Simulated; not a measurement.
Theory: DFT PBE, scalar-relativistic, plane waves, PAW. All cells share a 420 eV cutoff and Γ-centred k meshes spaced at most about 0.3 Å⁻¹ (about 0.25 or finer for metals, 2π included). No spin polarisation.

These are static total energies at zero pressure.

Two forms of SiP7 were relaxed alike.

A.

```cif
data_structure
_symmetry_space_group_name_H-M 'Pm-3m'
_symmetry_Int_Tables_number 221
_cell_length_a 4.9142
_cell_length_b 4.9142
_cell_length_c 4.9142
_cell_angle_alpha 90.000
_cell_angle_beta 90.000
_cell_angle_gamma 90.000
_cell_volume 118.67
loop_
_atom_site_label
_atom_site_type_symbol
_atom_site_symmetry_multiplicity
_atom_site_Wyckoff_symbol
_atom_site_fract_x
_atom_site_fract_y
_atom_site_fract_z
_atom_site_occupancy
Si1 Si 1 a 0.00000 0.00000 0.00000 1
P1 P 3 d 0.50000 0.00000 0.00000 1
P2 P 3 c 0.00000 0.50000 0.50000 1
P3 P 1 b 0.50000 0.50000 0.50000 1
```

B.

```cif
data_structure
_symmetry_space_group_name_H-M 'P-3m1'
_symmetry_Int_Tables_number 164
_cell_length_a 6.7157
_cell_length_b 6.7157
_cell_length_c 8.9239
_cell_angle_alpha 90.000
_cell_angle_beta 90.000
_cell_angle_gamma 120.000
_cell_volume 348.55
loop_
_atom_site_label
_atom_site_type_symbol
_atom_site_symmetry_multiplicity
_atom_site_Wyckoff_symbol
_atom_site_fract_x
_atom_site_fract_y
_atom_site_fract_z
_atom_site_occupancy
Si1 Si 2 c 0.00000 0.00000 0.15445 1
P1 P 6 i 0.49852 0.99705 0.81685 1
P2 P 6 i 0.32489 0.16244 0.69547 1
P3 P 2 d 0.33333 0.66667 0.67672 1
```

Question: Which is lower in energy, and by how much?

Answer: B is lower, by 8 meV/atom. A has space group Pm-3m (No. 221), 14.8 Å³/atom and no gap on its mesh; B has space group P-3m1 (No. 164), 21.8 Å³/atom and no gap. Counting P atoms around Si (those within 1.25 times the shortest such distance or 1.15 times the sum of covalent radii), A has Si 6 and B has Si 3. A holds P–P bonds in all directions (shortest 2.46 Å); B holds P–P nets (shortest 2.25 Å). Even the lower one lies +0.08 eV/atom against the reference forms of the elements (uncorrected), so neither is stable at this level. Both come from invented guesses. The lowest form computed isn't among them: it has space group R3m (No. 160), 16.6 Å³/atom and lies 48 meV/atom below the best shown.

The k mesh leaves some 4 meV/atom of noise in the energy of each metallic cell. Weakly bound directions are ill-defined at this level, which has no dispersion term (P-3m1), and this can change margins and order among such cells. In Pm-3m an odd number of electrons in the primitive cell allows no gap without spin; a larger cell or a magnetic state could open one. Cells relaxed within their symmetry can be saddle points. Some types were kept out of the candidates beforehand, so the set may lack a known form.

The small margin between A and B reflects a balance between two bonding schemes and doesn't establish a clear preference. B keeps the three-connected layers natural to phosphorus, with short covalent bonds and lone pairs. A resembles the simple cubic high-pressure form of the element, with longer, electron-poor bonds spread over more neighbours. Compression should therefore favour the denser A.

Silicon fits neither framework well. It has one valence electron fewer than phosphorus, so at a three-connected site it can't both form three single bonds and fill a lone pair. This probably explains why B has no gap despite its phosphorus-like net. The Si atoms face each other across the interlayer space, but too far apart for a normal single bond that would pair the leftover electrons.

The lower-energy R3m form has an intermediate volume, which suggests a Peierls-like distortion of the cubic network into shorter and longer contacts, though its coordinates would be needed to confirm this. Competition with known silicon phosphides, a stricter test than decomposition into the elements, remains unexamined.
